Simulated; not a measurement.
## How far is this Si3C4 from the hull?

Method: DFT PBE, scalar-relativistic, plane waves, PAW. All cells share a 420 eV cutoff and Γ-centred k meshes spaced at most about 0.3 Å⁻¹ (about 0.25 or finer for metals, 2π included). No spin polarisation.

The zero of energy is the elements' standard structures at the same level; no fitted shifts are applied.

Temperature and zero-point effects are left out. The reference form of C is held partly by dispersion forces, which this level lacks.

The competitors are the elements and 1 reference phase of this chemical system (from databases or known types: SiC), relaxed at the same level; other known phases may be missing.

The candidate was reached from: Ge3As4 type (P-43m).

```
Si C
1.0
     4.41692    0.00000    0.00000
     0.00000    4.41692    0.00000
     0.00000    0.00000    4.41692
Si C
3 4
Direct
  0.00000 0.00000 0.50000
  0.50000 0.00000 0.00000
  0.00000 0.50000 0.00000
  0.77308 0.77308 0.77308
  0.22692 0.22692 0.77308
  0.22692 0.77308 0.22692
  0.77308 0.22692 0.22692
```

Problem. Is it stable, and against what?

Solution. Not stable. Its formation energy is 0.736 eV/atom. The lowest competing mixture at this composition is this:

| phase | space group | source | share of atoms | ΔE_f (eV/atom) |
| --- | --- | --- | --- | --- |
| C | - | element | 0.1429 | -0.0002 |
| SiC | P6_3mc (No. 186) | Materials Project | 0.8571 | -0.204 |

The lowest database cell of C (-0.0002) lies slightly below the reference, hence the non-zero entry.

The mixture lies at -0.175 eV/atom, and the candidate lies 0.91 eV/atom above it. The candidate matches no cell in the subsets of the Crystallography Open Database and the Materials Project at hand. The margin is far too high for a likely synthesis.
